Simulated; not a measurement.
Structure search for TiGe2W4

Theory: DFT PBE, scalar-relativistic, plane waves, PAW. All cells share a 420 eV cutoff and Γ-centred k meshes spaced at most about 0.3 Å⁻¹ (about 0.25 or finer for metals, 2π included). No spin polarisation.

Energies over the elements count from the elements' standard structures at the same level, with no fitted energy shifts.

All energies are static (0 K, no zero-point motion). The comparison covers the computed candidates alone. These runs have no spin–orbit coupling, which can matter for W.

Invented guesses were relaxed alike, and ends that match in structure were merged. ΔE counts from the first row. Coordination counts Ti or W atoms around Ge (for each partner element, those within 1.25 times its shortest distance or 1.15 times the sum of covalent radii, where it is the nearest in units of that sum or under 1.3; a plus sign parts groups by distance over the sum of covalent radii). The ends were matched against large subsets of the Crystallography Open Database and the Materials Project, so a missing match doesn't prove that a structure is unreported.

```json
{"#": "1", "reached from": "a cell proposed by chemical analogy", "type and space group": "P4_2/mnm (No. 136)", "atoms": "14", "Å³/atom": "16.9", "coordination": "Ge 6+3", "ΔE (meV/atom)": "0", "gap on mesh (eV)": "0.00", "in databases": "no match"}
{"#": "2", "reached from": "a cell proposed by chemical analogy", "type and space group": "I4/mcm (No. 140)", "atoms": "14", "Å³/atom": "16.9", "coordination": "Ge 8", "ΔE (meV/atom)": "119", "gap on mesh (eV)": "0.00", "in databases": "no match"}
{"#": "3", "reached from": "Pr2ZnAs4 type (P-4m2)", "type and space group": "P-4m2 (No. 115)", "atoms": "7", "Å³/atom": "17.2", "coordination": "Ge 10", "ΔE (meV/atom)": "156", "gap on mesh (eV)": "0.00", "in databases": "no match"}
```

The lowest: Space group P4_2/mnm (No. 136), tetragonal, a = 7.348 Å, c = 4.391 Å. Ti is surrounded by 4 Ge at 2.98 Å, 4 W at 3.02 Å and 2 Ge at 3.19 Å; Ge has 6 W at 2.57–2.65 Å, 2 Ti at 2.98 Å, 1 Ti at 3.19 Å and 2 W at 3.33 Å; W has 3 Ge at 2.57–2.65 Å, 2 W at 2.58–2.63 Å, 4 W at 2.88 Å, 1 Ti at 3.02 Å and 1 Ge at 3.33 Å. Its energy over the elements is +0.23 eV/atom. A positive value: parting into the elements would lower its energy. An observed structure of this formula, if there is one, may be missing.

```xyz
14
Lattice="7.3476 0.0000 0.0000 0.0000 7.3476 0.0000 0.0000 0.0000 4.3915" Properties=species:S:1:pos:R:3 pbc="T T T"
Ti    0.0000    0.0000    0.0000
Ti    3.6738    3.6738    2.1957
Ge    2.2538    5.0938    0.0000
Ge    5.0938    2.2538    0.0000
Ge    5.9276    5.9276    2.1957
Ge    1.4200    1.4200    2.1957
W     0.8326    4.6939    2.1957
W     2.6537    6.5150    2.1957
W     6.5150    2.6537    2.1957
W     4.6939    0.8326    2.1957
W     1.0201    2.8412    0.0000
W     6.3276    4.5064    0.0000
W     2.8412    1.0201    0.0000
W     4.5064    6.3276    0.0000
```

The second: Space group I4/mcm (No. 140), tetragonal, a = 9.866 Å, c = 4.855 Å. Around Ti lie 2 Ti at 2.43 Å and 8 W at 2.69 Å; around Ge lie 2 W at 2.62 Å and 6 W at 2.81 Å; W is surrounded by 1 W at 2.58 Å, 1 Ge at 2.62 Å, 2 Ti at 2.69 Å, 3 Ge at 2.81 Å, 4 W at 3.00–3.09 Å and 2 W at 3.39 Å. Counting Ti or W atoms around Ge, the first has Ge 6+3 and the second has Ge 8. Cells relaxed within their symmetry can be saddle points. Some types were kept out of the candidates beforehand, so the set may lack a known form.
